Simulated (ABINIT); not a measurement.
# AlSi2Cl (P3m1) in ABINIT: further runs, part 2 of 2

ABINIT 10.8.3 (patched build). Earlier steps stand in the parts before.

### Step 5. Single point, WC

run.abi

```
# Pseudopotentials
pp_dirpath "./"
pseudos "Al.upf, Si.upf, Cl.upf"

# Structure
acell 3*1.0
rprim
     7.0875383382     0.0000000000     0.0000000000
    -3.5437691786     6.1379882449     0.0000000000
     0.0000000000     0.0000000000    11.1537382722
ntypat 3
znucl 13 14 17
natom 4
typat 1 2 2 3
xred
     0.6666666700     0.3333333300     0.1846080300
     0.3333333300     0.6666666700     0.0702757900
     0.6666666700     0.3333333300     0.5662783400
     0.0000000000     0.0000000000     0.7997378700

# Plane-wave basis
ecut 29.0

# k points
kptopt 1
ngkpt 6 6 4
nshiftk 1
shiftk 0.0 0.0 0.0

# Exchange and correlation
ixc 23

# Bands and occupations
nband 13
occopt 3
tsmear 0.05 eV

# SCF cycle
nstep 100
tolvrs 1.0e-10

# Output
iomode 3
prtwf 0
prtden 0
prteig 0
prtebands 0
```

Potentials or basis: PseudoDojo NC SR PBEsol v0.4.1 standard.

Started as:

```
> abinit run.abi > log 2>&1
```

run.abo:

```text
.Version 10.8.3 of ABINIT
 Symmetries : space group P3 m 1 (#156); Bravais hP (primitive hexag.)
================================================================================
 Values of the parameters that define the memory need of the present run
     intxc =       0    ionmov =       0      iscf =       7    lmnmax =       6
     lnmax =       6     mgfft =      60  mpssoang =       3    mqgrid =    3001
     natom =       4  nloc_mem =       1    nspden =       1   nspinor =       1
    nsppol =       1      nsym =       6    n1xccc =    2501    ntypat =       3
    occopt =       3   xclevel =       2
       mpw =        3645          nfft =       77760          nkpt =          24
================================================================================
================================================================================

--------------------------------------------------------------------------------
------------- Echo of variables that govern the present computation ------------
--------------------------------------------------------------------------------
 -outvars: echo values of preprocessed input variables --------
            acell      1.0000000000E+00  1.0000000000E+00  1.0000000000E+00 Bohr
              amu      2.69815390E+01  2.80855000E+01  3.54527000E+01
             ecut      2.90000000E+01 Hartree
              ixc          23
         kptrlatt        6    0    0      0    6    0      0    0    4
          kptrlen      4.25252300E+01
            natom           4
            nband          13
            ngfft          36      36      60
[... 202 lines left out ...]
total_energy        : -2.70461876920161E+01
total_energy_eV     : -7.35964259768749E+02
band_energy         : -2.86779993593538E-01
...

 Cartesian components of stress tensor (hartree/bohr^3)
  sigma(1 1)= -6.42808413E-04  sigma(3 2)=  0.00000000E+00
  sigma(2 2)= -6.42808410E-04  sigma(3 1)=  0.00000000E+00
  sigma(3 3)= -5.45304103E-04  sigma(2 1)=  2.00703390E-12

-Cartesian components of stress tensor (GPa)         [Pressure=  1.7956E+01 GPa]
- sigma(1 1)= -1.89120764E+01  sigma(3 2)=  0.00000000E+00
- sigma(2 2)= -1.89120764E+01  sigma(3 1)=  0.00000000E+00
- sigma(3 3)= -1.60434006E+01  sigma(2 1)=  5.90489760E-08

== END DATASET(S) ==============================================================
================================================================================

 -outvars: echo values of variables after computation  --------
            acell      1.0000000000E+00  1.0000000000E+00  1.0000000000E+00 Bohr
           etotal     -2.7046187692E+01
            fcart      2.4314407353E-27 -4.2113788896E-27 -4.9156384850E-03
                       2.4314407353E-27 -4.2113788896E-27  1.2990959857E-02
                      -7.2943222058E-27  1.2634136669E-26  2.8750049417E-02
                       2.4314407353E-27 -4.2113788896E-27 -3.6825370789E-02
            rprim      7.0875383382E+00  0.0000000000E+00  0.0000000000E+00
                      -3.5437691786E+00  6.1379882449E+00  0.0000000000E+00
                       0.0000000000E+00  0.0000000000E+00  1.1153738272E+01
           strten     -6.4280841292E-04 -6.4280841026E-04 -5.4530410338E-04
                       0.0000000000E+00  0.0000000000E+00  2.0070338999E-12
           xangst      1.8752818820E+00  1.0826944949E+00  1.0896127335E+00
                      -3.3514560384E-09  2.1653889942E+00  4.1478908387E-01
                       1.8752818820E+00  1.0826944949E+00  3.3423469713E+00
                      -4.0969331326E-16 -4.3307779226E-09  4.7202961138E+00
             xred      6.6666666600E-01  3.3333333200E-01  1.8460803000E-01
                       3.3333333267E-01  6.6666666533E-01  7.0275790000E-02
                       6.6666666600E-01  3.3333333200E-01  5.6627834000E-01
                      -6.6666676624E-10 -1.3333333104E-09  7.9973787000E-01
 Calculation completed.
```

It took 50 s on 1 thread of Intel Xeon Platinum 8375C at 2.90GHz (Ice Lake), shared host; peak memory 0.09 GiB.

What came out:

```yaml
Free_energy: -735.9643 eV
Pressure: 18.0 GPa
Largest_force: 1.894 eV/Å
Band_gap_on_the_k_mesh: none (metal or under the smearing width)
Valence_electrons_inside_the_program's_atomic_spheres: Al 1.11; Si 1.85, 1.62; Cl 5.00
```

Forces on the atoms (eV/Å):
```
Al   0.000  0.000 -0.253
Si   0.000  0.000  0.668
Si   0.000  0.000  1.478
Cl   0.000  0.000 -1.894
```

Levels at points of the mesh, in eV from the Fermi level:
```csv
k point,band 5,band 6,band 7,band 8,band 9,band 10,band 11,band 12,band 13
"(0.00, 0.00, 0.00)",-5.61,-2.94,-2.82,-0.16,-0.16,2.47,2.47,2.96,4.21
"(0.50, 0.00, 0.00)",-6.41,-5.95,-4.13,-0.88,-0.65,-0.14,1.26,2.07,2.62
"(0.00, 0.00, 0.50)",-5.60,-5.55,-0.55,0.22,0.22,0.85,1.32,1.32,4.14
"(0.50, 0.00, 0.50)",-6.37,-4.45,-3.44,-1.35,-1.30,-0.20,2.19,2.66,2.86
```

Caveat: so large a pressure means that the cell lies far from this level's equilibrium, or that cutoff or potentials fall short; the potentials were made for another functional, which shifts forces and pressure.

### Step 6. Summary

```tsv
level	potentials or basis	cell	cutoff (eV)	fine-grid cutoff	gap on the mesh (eV)	pressure (GPa)	largest force (eV/Å)
PBEsol	PseudoDojo NC SR PBEsol v0.4 stringent	as given	789	-	none	17.5	1.88
PBEsol	PseudoDojo NC SR PBEsol v0.4.1 standard	as given	789	-	none	17.5	1.88
SCAN	unnamed-code PAW PBE default generated set, frozen core	cell stretched	381	761.919 eV	none	15.3	2.07
WC	PseudoDojo NC SR PBEsol v0.4.1 standard	as given	789	-	none	18.0	1.89
```

Alike in all rows: task single point; no spin polarisation; k mesh 6 × 6 × 4; smearing fermi-dirac 0.05 eV.

Caveats: so large a pressure means that the cell lies far from this level's equilibrium, or that cutoff or potentials fall short (some runs); forces of over 1 eV/Å show positions far from the minimum, so gaps and moduli don't describe the material at rest (some runs); the atomic spheres overlap (some runs); the PAW data sets were made with another functional, which shifts forces and pressure a little (some runs); the potentials were made for another functional, which shifts forces and pressure (some runs).

Absolute energies hang on the potentials; compare differences alone.
